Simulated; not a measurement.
# La₂TaO₅ (I4/m) at 2 levels of theory

One geometry, relaxed with PBE; plane waves with PAW potentials, scalar-relativistic. No spin polarisation. Gaps are the least over mesh and band path; pressure is positive in compression.

```
CELL_PARAMETERS angstrom
-4.52345 4.52345 3.09637
4.52345 -4.52345 3.09637
4.52345 4.52345 -3.09637
ATOMIC_POSITIONS crystal
La 0.38786 0.17396 0.56182
La 0.61214 0.82604 0.43818
La 0.17396 0.61214 0.78610
La 0.82604 0.38786 0.21390
Ta 0.22603 0.22603 0.00000
Ta 0.77397 0.77397 0.00000
O 0.36542 0.08100 0.90285
O 0.17815 0.46257 0.09715
O 0.08100 0.17815 0.71558
O 0.46257 0.36542 0.28442
O 0.82185 0.53743 0.90285
O 0.63458 0.91900 0.09715
O 0.53743 0.63458 0.71558
O 0.91900 0.82185 0.28442
O 0.25000 0.75000 0.50000
O 0.75000 0.25000 0.50000
```

| level | cutoff (eV) | k mesh | gap (eV) | pressure (GPa) |
| --- | --- | --- | --- | --- |
| PBE | 420 | 6×6×6 | 1.92 | 0.0 |

Problem. What comes out on the same cell with r2SCAN?

Solution.
```json
{"level": "r2SCAN", "cutoff (eV)": "500", "k mesh": "6×6×6", "gap (eV)": "2.22", "pressure (GPa)": "-2.3"}
```

Spin-orbit coupling matters for the bands of heavy elements and is left out.

It was reached by relaxing an invented guess, and it needn't be the stable form of this composition.

Wall time of the runs with 16 atoms in the input, where recorded: PBE single point, 4.9 min; PBE cell relaxation (2 runs), 1.8 to 8.1 min each; r2SCAN single point, 7.9 min. They ran on one thread of Intel Xeon Platinum 8259CL (Skylake/Cascade Lake). Each time covers all that its run computed. The hosts were shared with other jobs. The program was a development build.
